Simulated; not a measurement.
An input:

```yaml
crystal:
  lattice:
    - [-2.946768174, 2.9471191272, 1.2170874305]
    - [2.9471191272, -2.946768174, 1.2170874305]
    - [1.5342682205, 1.5342682205, -1.2164446592]
  atoms:
    - { symbol: Ni, position: [2.38181e-05, 0.9999761819, 0.0] }
    - { symbol: Ni, position: [0.7499761819, 0.2500238181, 0.5] }
hamiltonian:
  xc: pbe
  pseudopotentials:
    kind: paw_fr
    paw:
      Ni: "pseudopotentials/Ni.paw"
basis:
  ecutwfc: 420
  fft_grid_basis: typed
kpoints:
  mp_grid: { grid: [15, 15, 14], shift: [0, 0, 0] }
magnetization:
  noncollinear: true
  spin_orbit: true
scf:
  occupations: { method: fermi_dirac, width: 0.1 }
output:
  write_density: true
  write_potential: true
  elf: true
  volumetric_format: npy
```

Terminal output

```
Engine: dft, x86_64-unknown-linux-gnu
Pseudopotentials: kind: paw_fr
Pseudopotential: Ni, paw_fr, valence charge 18, recommended cutoff 420 eV (normal) 
Functional definition: PBE
  parameter kappa = 0.804
  parameter beta = 0.06672455060314922
  exchange = pbe_x(kappa = kappa, mu = beta*pi^2/3)
  correlation = pbe_c(beta = beta)
non-collinear run that drives no moment, with spin-orbit: no starting moment large enough to seed its density (crystal.atoms[].spin), no starting occupations that ask for one, no magnetisation constraint and no magnetic field, so the semilocal B_xc is pinned to zero
Crystal: 2 atoms, lattice volume = 22.014 Å³
Basis set: ecut = 420 eV, 423 PW (Γ)
Bands: 44, of which v1, the nominal top of the filled ones, is band 36 counted from 1 (35 counted from 0)
Symmetry: 4 space group operations + 4 with time reversal
Magnetic group: BNS 15.86 (UNI 93), of the structure as read, at distance tolerance 2.8e-5 Å
k-points: 848 of 3150
Projection manifold: j_resolved (fully-relativistic pseudo-atomic orbitals)
Non-local potential: Ni, projectors of the file, l = 0: 3, l = 1: 4, l = 2: 6, l = 3: 2
PAW form: soft (Blöchl's): semilocal exchange-correlation on the pseudo side does not see the compensation charge
PAW one-centre angular grid: Ni, 590 points (default); XC on 64 Gauss nodes
Initial density: superposition of atomic densities (chi_scale 0.1, normalization cell)
Initial wavefunctions: pseudopotential atomic-orbital guess
Functional: x = pbe(κ = 0.804, μ = 0.2195149727645171), c = pbe(β = 0.06672455060314922)
SCF iter   1: F=—  HF=-11679.914345 eV  |F-HF|=—  |Δ(HF+E_count)|=         —  Δρ=4.52e-2  dr2=2.07e-1  dr2_m=0.00e0 (ungated)  ethr=3.10e-3  |M|=0.00e0 ∫|m|=0.00e0 μB  |m|>n=0.0e0 m-floor=0.0e0 τ_xc=0.0e0  β_m=0.30  ⟨swp⟩=7.6  Hψ=90105  notcnv=0  defer=220
SCF iter   2: F=—  HF=-11679.905308 eV  |F-HF|=—  |Δ(HF+E_count)|=   9.04e-3  Δρ=1.95e-2  dr2=3.39e-2  dr2_m=0.00e0 (ungated)  ethr=5.76e-4  |M|=0.00e0 ∫|m|=0.00e0 μB  |m|>n=0.0e0 m-floor=0.0e0 τ_xc=0.0e0  β_m=0.43  ⟨swp⟩=3.0  Hψ=37228  notcnv=0  defer=1056
SCF iter   3: F=—  HF=-11679.903957 eV  |F-HF|=—  |Δ(HF+E_count)|=   1.35e-3  Δρ=1.90e-2  dr2=4.46e-2  dr2_m=0.00e0 (ungated)  ethr=9.40e-5  |M|=0.00e0 ∫|m|=0.00e0 μB  |m|>n=0.0e0 m-floor=0.0e0 τ_xc=0.0e0  β_m=0.45  ⟨swp⟩=2.8  Hψ=31742  notcnv=0  defer=1056
SCF iter   4: F=—  HF=-11679.894827 eV  |F-HF|=—  |Δ(HF+E_count)|=   9.13e-3  Δρ=2.52e-3  dr2=3.40e-4  dr2_m=0.00e0 (ungated)  ethr=9.40e-5  |M|=0.00e0 ∫|m|=0.00e0 μB  |m|>n=0.0e0 m-floor=0.0e0 τ_xc=0.0e0  β_m=0.53  ⟨swp⟩=2.0  Hψ=28691  notcnv=0  defer=1056
SCF iter   5: F=—  HF=-11679.895587 eV  |F-HF|=—  |Δ(HF+E_count)|=   7.59e-4  Δρ=1.90e-3  dr2=3.86e-4  dr2_m=0.00e0 (ungated)  ethr=9.45e-7  |M|=0.00e0 ∫|m|=0.00e0 μB  |m|>n=0.0e0 m-floor=0.0e0 τ_xc=0.0e0  β_m=0.57  ⟨swp⟩=2.0  Hψ=33597  notcnv=0  defer=1050
SCF iter   6: F=—  HF=-11679.895663 eV  |F-HF|=—  |Δ(HF+E_count)|=   7.64e-5  Δρ=6.03e-4  dr2=4.06e-5  dr2_m=0.00e0 (ungated)  ethr=9.45e-7  |M|=0.00e0 ∫|m|=0.00e0 μB  |m|>n=0.0e0 m-floor=0.0e0 τ_xc=0.0e0  β_m=0.75  ⟨swp⟩=2.0  Hψ=25894  notcnv=0  defer=1050
SCF iter   7: F=—  HF=-11679.895662 eV  |F-HF|=—  |Δ(HF+E_count)|=   1.53e-6  Δρ=9.60e-5  dr2=4.99e-7  dr2_m=0.00e0 (ungated)  ethr=1.13e-7  |M|=0.00e0 ∫|m|=0.00e0 μB  |m|>n=0.0e0 m-floor=0.0e0 τ_xc=0.0e0  β_m=0.61  ⟨swp⟩=2.0  Hψ=26149  notcnv=0  defer=1050
SCF iter   8: F=-11679.895661 eV  HF=-11679.895661 eV  |F-HF|=2.23e-8  |Δ(HF+E_count)|=   1.44e-7  Δρ=1.52e-5  dr2=2.67e-8  dr2_m=0.00e0 (ungated)  ethr=2.78e-10  |M|=0.00e0 ∫|m|=0.00e0 μB  |m|>n=0.0e0 m-floor=0.0e0 τ_xc=0.0e0  ⟨swp⟩=6.3  Hψ=64265  notcnv=0
SCF 1 converged in 8 iterations: F = -11679.895661 eV  dr2 = 2.67e-8
SCF converged after 8 iterations
Magnetization: |M| = 0.0000 μB,  M = (+0.0000, +0.0000, +0.0000) μB
Absolute magnetization: 0.0000 μB (∫|m|)
  site 0: m = (+0.0000, +0.0000, +0.0000) μB, |m| = 0.0000 μB  (R = 1.00 Å)
  site 1: m = (+0.0000, +0.0000, +0.0000) μB, |m| = 0.0000 μB  (R = 1.00 Å)
Free energy (F): -11679.895661 eV
Harris-Foulkes:  -11679.895661 eV  (|F-HF|=2.23e-8)
Internal energy: -11679.726907 eV  (E = F + TS)
E sigma→0 (E₀):  -11679.811284 eV
Entropy (-TS):   -0.168755 eV (-84.377 meV/atom)
Fermi energy:    17.762572 eV
--- Per-component energies (eV) ---
  E_band       = -575.812353
  E_kinetic    = 564.671291
  E_local      = -6930.333085  (includes V_loc(G=0)·N_el)
  E_nonlocal   = 1272.025996
  E_hartree    = 2894.104627
  E_xc         = -169.368036
  E_vxc        = -218.385974  (∫ρ·V_xc dr)
  E_paw        = -3260.649165  (= ΣΔE_a)
  E_vpaw       = -1051.985560  (= ΣTr[D̂ρ^β])
  E_aug_tail   = 0.001080  (compensation charges beyond the density's cutoff)
  E_ewald      = -6050.179614
  E_smearing   = -0.168755  (= −TS)
  E_closure    = 0.000000  (closes the sum)
  Σ components = -11679.895661   (vs F -11679.895661, Δ=0.00e0)
--- Band table (eV; the first three rows and the last of 848) ---
  k-point 0: bands = ["-85.2688", "-85.2688", "-85.2358", "-85.2358", "-47.1154", "-47.1154", "-47.0299", "-47.0299", "-44.9796", "-44.9796", "-44.8493", "-44.8493", "-44.8401", "-44.8401", "-44.8051", "-44.8051", "8.8660", "8.8660", "13.3046", "13.3046", "15.4700", "15.4700", "15.7729", "15.7729", "16.1239", "16.1239", "16.2307", "16.2307", "16.3237", "16.3237", "16.4791", "16.4791", "17.2017", "17.2017", "17.2235", "17.2235", "17.2283", "17.2283", "17.7457", "17.7457", "23.2521", "23.2521", "39.8060", "39.8060"]
  k-point 1: bands = ["-85.2673", "-85.2673", "-85.2351", "-85.2351", "-47.1170", "-47.1170", "-47.0339", "-47.0339", "-44.9801", "-44.9801", "-44.8544", "-44.8544", "-44.8461", "-44.8461", "-44.8068", "-44.8068", "9.0415", "9.0415", "13.4273", "13.4273", "15.4665", "15.4665", "15.7029", "15.7029", "16.1487", "16.1487", "16.2917", "16.2917", "16.3287", "16.3287", "16.4290", "16.4290", "16.5875", "16.5875", "17.2028", "17.2028", "17.2380", "17.2380", "18.5722", "18.5722", "23.2801", "23.2801", "37.9342", "37.9342"]
  k-point 2: bands = ["-85.2629", "-85.2629", "-85.2332", "-85.2332", "-47.1215", "-47.1215", "-47.0453", "-47.0453", "-44.9817", "-44.9817", "-44.8706", "-44.8706", "-44.8598", "-44.8598", "-44.8120", "-44.8120", "9.5579", "9.5579", "13.7683", "13.7683", "15.4137", "15.4137", "15.5089", "15.5089", "15.8463", "15.8463", "16.1449", "16.1449", "16.3531", "16.3531", "16.4946", "16.4946", "16.5232", "16.5232", "17.1895", "17.1895", "17.2435", "17.2435", "19.7869", "19.7869", "23.3792", "23.3792", "34.7500", "34.7500"]
  k-point 847: bands = ["-85.2297", "-85.2297", "-85.2297", "-85.2297", "-47.1331", "-47.1331", "-47.1330", "-47.1330", "-45.0053", "-45.0053", "-45.0032", "-45.0032", "-44.8618", "-44.8618", "-44.8598", "-44.8598", "13.3968", "13.3968", "13.3968", "13.3968", "14.7166", "14.7166", "14.7182", "14.7182", "16.9059", "16.9059", "16.9124", "16.9124", "17.7472", "17.7472", "17.7701", "17.7701", "17.8361", "17.8361", "17.8642", "17.8642", "18.5413", "18.5413", "18.5416", "18.5416", "24.9631", "24.9631", "24.9634", "24.9634"]
```

Launched by

```sh
dft run input.yaml --threads 1 --pin off --max-ram 3584MiB --backend cpu --events-out ev --progress --plain --runs-dir out
```

On 1 thread of Intel(R) Xeon(R) Platinum 8259CL CPU @ 2.50GHz (Skylake/Cascade Lake) (shared host) this took about 230 s of wall time and 230 s of CPU time.
